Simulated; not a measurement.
Molecular dynamics on a 2×2×1 supercell (16 atoms) of MgCdTe2 (ordering on zincblende), relaxed with r2SCAN. Forces come from PBEsol: a Nosé-Hoover thermostat at fixed volume, 450 K, steps of 3 fs. Computed, non-magnetic; the trajectory is short and the cell small, so nothing here is a converged average. The structure comes from a prototype and may be hypothetical.

```yaml
crystal:
  lattice:
    - [9.2258733509, 0.0, 0.0]
    - [0.0, 9.2258733509, 0.0]
    - [0.0, 0.0, 6.4857558828]
  atoms:
    - { symbol: Mg, position: [0.0, 0.0, 0.0] }
    - { symbol: Te, position: [0.0, 0.25, 0.2443026692] }
    - { symbol: Cd, position: [0.25, 0.25, 0.5] }
    - { symbol: Te, position: [0.25, 0.0, 0.7556973308] }
    - { symbol: Mg, position: [0.0, 0.5, 0.0] }
    - { symbol: Te, position: [0.0, 0.75, 0.2443026692] }
    - { symbol: Cd, position: [0.25, 0.75, 0.5] }
    - { symbol: Te, position: [0.25, 0.5, 0.7556973308] }
    - { symbol: Mg, position: [0.5, 0.0, 0.0] }
    - { symbol: Te, position: [0.5, 0.25, 0.2443026692] }
    - { symbol: Cd, position: [0.75, 0.25, 0.5] }
    - { symbol: Te, position: [0.75, 0.0, 0.7556973308] }
    - { symbol: Mg, position: [0.5, 0.5, 0.0] }
    - { symbol: Te, position: [0.5, 0.75, 0.2443026692] }
    - { symbol: Cd, position: [0.75, 0.75, 0.5] }
    - { symbol: Te, position: [0.75, 0.5, 0.7556973308] }
kpoints:
  mp_grid: { grid: [2, 2, 2] }
hamiltonian:
  xc: pbesol
scf:
  occupations: { method: fermi_dirac, width: 0.039 }
md:
  ensemble: nvt_nose_hoover
  temperature: 450
  timestep: 3.0
  n_steps: 40
  initial_velocities: maxwell_boltzmann
  seed: 1234
```

Command: `dft run input.yaml --threads 4 --pin off --max-ram 3686MiB --backend cpu --events-out ev --progress --plain --runs-dir out`.

**Question.** What wall time did it need on 4 threads of Arm Neoverse V1, with other jobs on the host, and how much host memory at the peak?

**Answer.** About 5 min, with a peak of 2.2 GiB.

```csv
step,t (fs),T (K),free energy F from step 0 (meV/atom),kinetic energy (meV/atom),largest force (eV/Å)
0,0,450,0.0,54.5,0.10
1,3,449,0.1,54.4,0.15
2,6,444,0.7,53.8,0.20
3,9,435,1.8,52.7,0.27
4,12,422,3.4,51.2,0.35
5,15,407,5.3,49.3,0.43
6,18,389,7.5,47.1,0.51
7,21,370,9.8,44.8,0.57
8,24,350,12.3,42.4,0.62
9,27,330,14.8,39.9,0.65
10,30,310,17.2,37.6,0.68
11,33,293,19.4,35.5,0.75
12,36,277,21.5,33.5,0.81
13,39,263,23.3,31.9,0.87
14,42,251,24.9,30.4,0.92
15,45,241,26.2,29.2,0.96
16,48,233,27.4,28.3,0.99
17,51,227,28.3,27.5,1.01
18,54,222,29.2,26.9,1.03
19,57,218,29.9,26.4,1.02
20,60,215,30.5,26.1,1.01
21,63,213,31.1,25.8,0.99
22,66,211,31.7,25.5,0.96
23,69,209,32.2,25.4,0.93
24,72,208,32.7,25.2,0.90
25,75,207,33.2,25.1,0.90
26,78,207,33.7,25.1,0.91
27,81,207,34.1,25.1,0.91
28,84,208,34.5,25.2,0.91
29,87,209,34.9,25.4,0.91
30,90,212,35.1,25.7,0.90
31,93,215,35.3,26.1,0.90
32,96,220,35.3,26.6,0.89
33,99,225,35.3,27.3,0.89
34,102,232,35.2,28.1,0.88
35,105,239,34.9,29.0,0.88
36,108,247,34.7,29.9,0.88
37,111,255,34.4,30.9,0.88
38,114,263,34.2,31.9,0.88
39,117,271,34.0,32.9,0.88
40,120,278,33.9,33.7,0.88
```

The temperature starts at 450 K, is lowest at step 26 (207 K, 78 fs) and ends at 278 K. The thermostat hasn't had time to restore it. The atoms start on their lattice sites with kinetic energy alone, so much of it first passes into potential energy. By the last step the atoms have moved 0.23 Å in the root mean square, the drift of the whole cell taken out, 0.34 Å at most.

Positions (Å) and forces (eV/Å) at step 40:
```
Mg  -0.100  -0.159   0.170    -0.074   0.036  -0.222
Te  -0.083   2.200   1.560    -0.204   0.239   0.107
Cd   2.216   2.169   3.101     0.173   0.162   0.032
Te   2.164   0.161   5.046     0.478  -0.334  -0.098
Mg   0.108   4.434  -0.105     0.065   0.025   0.129
Te   0.117   6.719   1.554    -0.232  -0.034   0.076
Cd   2.259   7.159   3.325     0.087  -0.128   0.120
Te   2.175   4.585   4.593     0.648   0.203   0.560
Mg   4.673   0.031  -0.081     0.288  -0.036  -0.206
Te   4.627   2.275   1.628     0.049   0.248  -0.102
Cd   6.908   2.488   3.369    -0.006  -0.392  -0.366
Te   7.182  -0.015   4.688    -0.763  -0.049   0.444
Mg   4.474   4.733   0.122    -0.277  -0.219  -0.233
Te   4.589   7.056   1.701     0.287  -0.147  -0.067
Cd   7.089   6.760   3.268    -0.217   0.195  -0.208
Te   6.903   4.622   5.072    -0.301   0.231   0.034
```
